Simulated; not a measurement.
# EuRhGe3: the cost of one run

Method: DFT PBE+U (U_eff = 6 eV on Eu 4f), scalar-relativistic, plane waves, PAW.

## Step 1: The starting structure

The structure is tetragonal, space group I4mm (No. 107). Conventional cell: a = 4.467 Å, b = 4.467 Å, c = 10.182 Å, α = 90.00°, β = 90.00°, γ = 90.00°. Eu (site symmetry 4mm) has 12 Ge at 3.28 to 3.42 Å and 5 Rh at 3.51 to 3.56 Å as nearest neighbours. Ge (site symmetry 2mm) has 2 Rh at 2.47 Å and 2 Ge at 2.75 Å as nearest neighbours. Ge (site symmetry 4mm) has 1 Rh at 2.42 Å and 4 Ge at 2.75 Å as nearest neighbours. Around Rh (site symmetry 4mm) lie 5 Ge at 2.42 to 2.47 Å.

As a file:

```xyz
5
Lattice="-2.2335 2.2335 5.0911 2.2335 -2.2335 5.0911 2.2335 2.2335 -5.0911" Properties=species:S:1:pos:R:3 pbc="T T T"
Eu    0.0000    0.0000   -0.0033
Ge    2.2335    0.0000    2.4961
Ge    0.0000    2.2335    2.4961
Ge    0.0000    0.0000    5.9750
Rh    0.0000    0.0000    3.5538
```

This cell comes from an earlier session at PBE+U (U_eff = 6 eV on Eu 4f): 20.318 Å³/atom at -0.02 GPa, on a 12×12×12 mesh.

## Step 2: Coarse mesh, to find the state of the open shells

Input file input.yaml:

```yaml
crystal:
  lattice:
    - [4.4670517531, 0.0, 0.0]
    - [0.0, 4.4670517531, 0.0]
    - [0.0, 0.0, 10.1821802568]
  atoms:
    - { symbol: Eu, position: [0.0, 0.0, -0.0003208174], spin: 7.0 }
    - { symbol: Ge, position: [0.5, 0.0, 0.2451452506] }
    - { symbol: Ge, position: [0.0, 0.5, 0.2451452506] }
    - { symbol: Ge, position: [0.0, 0.0, 0.5868115552] }
    - { symbol: Rh, position: [0.0, 0.0, 0.3490187711] }
    - { symbol: Eu, position: [0.5, 0.5, 0.4996791826], spin: 7.0 }
    - { symbol: Ge, position: [1.0, 0.5, 0.7451452506] }
    - { symbol: Ge, position: [0.5, 1.0, 0.7451452506] }
    - { symbol: Ge, position: [0.5, 0.5, 1.0868115552] }
    - { symbol: Rh, position: [0.5, 0.5, 0.8490187711] }
basis:
  ecutwfc: 420
  ecutrho_ratio: 4
kpoints:
  mp_grid: { grid: [3, 3, 2] }
hamiltonian:
  xc: pbe
  hubbard: { sites: [{ species: Eu, l: f, u_eff: 6.0 }] }
scf:
  occupations: { method: gaussian, width: 0.05 }
output:
  forces: true
  stress: true
  eigenvalues: true
  populations: true
  hubbard: { sites: [{ species: Eu, l: f }] }
magnetization:
  spin_polarized: true
```

Run with:

```sh
$ dft run input.yaml --threads 8 --pin off --max-ram 22528MiB --backend cpu --events-out ev --progress --plain --runs-dir out
```

**Question.** How long does this run take on 8 threads of Arm Neoverse V1, shared host, and how much memory does it need?

About 14 s, with a peak of 1.2 GiB.
